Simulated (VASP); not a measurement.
## TaN: single point with PBE

TaN, a slab with vacuum:

```
CELL_PARAMETERS angstrom
3.12281 0.00000 0.00000
0.00000 3.12281 0.00000
0.00000 0.00000 26.16257
ATOMIC_POSITIONS crystal
Ta 0.00000 0.00000 0.22934
Ta 0.50000 0.50000 0.31064
Ta 0.00000 0.00000 0.40247
Ta 0.50000 0.50000 0.48231
N 0.50000 0.50000 0.22934
N 0.00000 0.00000 0.31632
N 0.50000 0.50000 0.39620
N 0.00000 0.00000 0.51209
```

The cell was built by a generator and needn't be a form met in nature.

| Quantity | Value |
| --- | --- |
| Program | VASP 6.6.1 |
| Task | single point |
| Functional | PBE |
| Potentials or basis | VASP PAW PBE potentials, release 64 (Ta_pv, N) |
| Cutoff | 520 eV |
| k mesh | 12 × 12 × 1 |
| Occupations | methfessel-paxton, width 0.1 eV |
| Spin | no spin polarisation |
| Dipole correction | yes |
| Further INCAR settings | ALGO = Fast; EDIFF = 1e-07; NBANDS = 42 |

- Largest force: 2.452 eV/Å
- Band gap on the k mesh: none (metal or under the smearing width)

Forces on the atoms (eV/Å):
```
Ta   0.000  0.000  1.890
Ta   0.000  0.000 -0.129
Ta   0.000  0.000  0.577
Ta   0.000  0.000  1.268
N    0.000  0.000 -2.011
N    0.000  0.000  0.121
N    0.000  0.000  0.736
N    0.000  0.000 -2.452
```

Levels at points of the mesh, in eV from the Fermi level:
```
           k point  band 30  band 31  band 32  band 33  band 34  band 35
(0.00, 0.00, 0.00)    -2.20    -2.20    -1.78    -0.70    -0.66    -0.66
(0.50, 0.00, 0.00)    -0.07     0.67     0.93     1.21     1.31     1.56
(0.50, 0.50, 0.00)    -3.29    -1.90    -1.90     1.54     1.78     1.78
```

Wall time 6.9 min on 1 thread of Intel(R) Xeon(R) Platinum 8488C (Sapphire Rapids), on a shared host, peak memory 0.47 GiB.

The run has no spin-orbit coupling, so splittings on Ta are missing.
